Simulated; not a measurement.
# Sc3Ge: computed properties

Theory: DFT PBE, scalar-relativistic, plane waves, PAW.

Cutoff 420 eV; k points 8×8×14 on the computed 4-atom cell (Γ-centred); Gaussian smearing, width 0.10 eV; no spin polarisation.

The structure is relaxed at this level of theory with its symmetry kept, and needn't be the ground state of this composition.

```cif
data_structure
_symmetry_space_group_name_H-M 'P4/mmm'
_symmetry_Int_Tables_number 123
_cell_length_a 5.4958
_cell_length_b 5.4958
_cell_length_c 3.2231
_cell_angle_alpha 90.000
_cell_angle_beta 90.000
_cell_angle_gamma 90.000
_cell_volume 97.35
loop_
_atom_site_label
_atom_site_type_symbol
_atom_site_symmetry_multiplicity
_atom_site_Wyckoff_symbol
_atom_site_fract_x
_atom_site_fract_y
_atom_site_fract_z
_atom_site_occupancy
Sc1 Sc 2 e 0.00000 0.50000 0.50000 1
Sc2 Sc 1 a 0.00000 0.00000 0.00000 1
Ge1 Ge 1 d 0.50000 0.50000 0.50000 1
```

Question: Formation energy from the elements' standard states (uncorrected)?

Answer: +0.127 eV/atom.

Question: Kohn–Sham band gap?

Answer: none (metal).

Question: Density of states at the Fermi level?

Answer: 8.4 states/eV per cell.

Question: Orbital (Löwdin) character within 0.5 eV of the Fermi level?

Answer: Sc 3d 82 %, Ge 4p 7 %, unprojected 5 %.

Question: Bader charge by site (e)?

Answer: Sc (2 in the cell) 0.63, Sc (1 in the cell) -0.01, Ge (1 in the cell) -1.26.

Spin polarisation was left out, and a magnetic state may lie lower.

Another cell of Sc3Ge relaxed alike, in Pm-3m, lies 0.53 eV/atom lower, so this cell isn't the stable form at this level.

The cell was found from a structure generator's guess, not taken from experiment. Löwdin shares on free-atom orbitals overweight diffuse shells.

Wall-clock times with 4 atoms in the input, where recorded: PBE single point, 80 s; PBE cell relaxation (2 runs), 68 s to 5.1 min each. They ran on one thread of Arm Neoverse V1. Launch command: `dft run input.yaml --threads 1 --pin off --max-ram 2560MiB --backend cpu --events-out ev --progress --plain --runs-dir out`. This isn't a like-for-like benchmark. The hosts were shared, so the times are rough. The program was a development build.
